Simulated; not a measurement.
Method: DFT PBE, scalar-relativistic, plane waves, PAW. Settings: cutoff 420 eV, Γ-centred meshes spaced at most about 0.3 Å⁻¹ (2π included), Gaussian smearing. No spin polarisation.

All energies are static (0 K, no zero-point motion).

Two forms of Cd3SeS2 were relaxed alike.

A.

Space group P3m1 (No. 156). a = 4.257 Å, b = 4.257 Å, c = 20.824 Å, α = 90.00°, β = 90.00°, γ = 120.00°
```csv
atom,site,symmetry,x,y,z
Cd,1c,3m.,0.6667,0.3333,0.0070
Cd,1c,3m.,0.6667,0.3333,0.3308
Cd,1c,3m.,0.6667,0.3333,0.6690
Cd,1a,3m.,0.0000,0.0000,0.1688
Cd,1a,3m.,0.0000,0.0000,0.4928
Cd,1a,3m.,0.0000,0.0000,0.8308
Se,1a,3m.,0.0000,0.0000,0.6217
Se,1a,3m.,0.0000,0.0000,0.9598
S,1c,3m.,0.6667,0.3333,0.1303
S,1c,3m.,0.6667,0.3333,0.4543
S,1c,3m.,0.6667,0.3333,0.7923
S,1a,3m.,0.0000,0.0000,0.2923
```

B.

Space group P3m1 (No. 156). a = 4.258 Å, b = 4.258 Å, c = 20.819 Å, α = 90.00°, β = 90.00°, γ = 120.00°
```csv
atom,site,symmetry,x,y,z
Cd,1b,3m.,0.3333,0.6667,0.0017
Cd,1b,3m.,0.3333,0.6667,0.3394
Cd,1b,3m.,0.3333,0.6667,0.6634
Cd,1c,3m.,0.6667,0.3333,0.1776
Cd,1c,3m.,0.6667,0.3333,0.5014
Cd,1c,3m.,0.6667,0.3333,0.8255
Se,1b,3m.,0.3333,0.6667,0.1303
Se,1c,3m.,0.6667,0.3333,0.9545
S,1b,3m.,0.3333,0.6667,0.4630
S,1b,3m.,0.3333,0.6667,0.7871
S,1c,3m.,0.6667,0.3333,0.3010
S,1c,3m.,0.6667,0.3333,0.6250
```

Question: Which arrangement of the elements on these sites is preferred, and by what margin?

Answer: They are level within the accuracy (under 1 meV/atom apart). The two share one framework of sites and differ in which element sits where. A has Se and S ordered on wurtzite sites, space group P3m1 (No. 156), 27.2 Å³/atom and a gap of 0.71 eV on its mesh; B has Se and S ordered on wurtzite sites, space group P3m1 (No. 156), 27.2 Å³/atom and a gap of 0.65 eV. Counting S or Se atoms around Cd (for each partner element, those within 1.25 times its shortest distance or 1.15 times the sum of covalent radii, where it is the nearest in units of that sum or under 1.3), A and B both have Cd 4. In A, around Cd on its first site lie 1 S at 2.57 Å and 3 Se at 2.65 Å; Se on its first site has 4 Cd at 2.65–2.69 Å; around S on its first site lie 4 Cd at 2.57–2.59 Å; 9 more sites not described. In B, Cd on its first site has 4 Se at 2.65–2.68 Å; around Se on its first site lie 4 Cd at 2.65–2.68 Å; around S on its first site lie 4 Cd at 2.57–2.58 Å; 9 more sites not described. Both come from invented guesses. Shaken at random and relaxed again, B came back. The lowest form computed isn't among them: it has Se and S ordered on wurtzite sites, space group Cmc2_1 (No. 36), 27.2 Å³/atom and lies 5 meV/atom below the best shown.

Kohn–Sham gaps at this level usually fall short of measured ones.
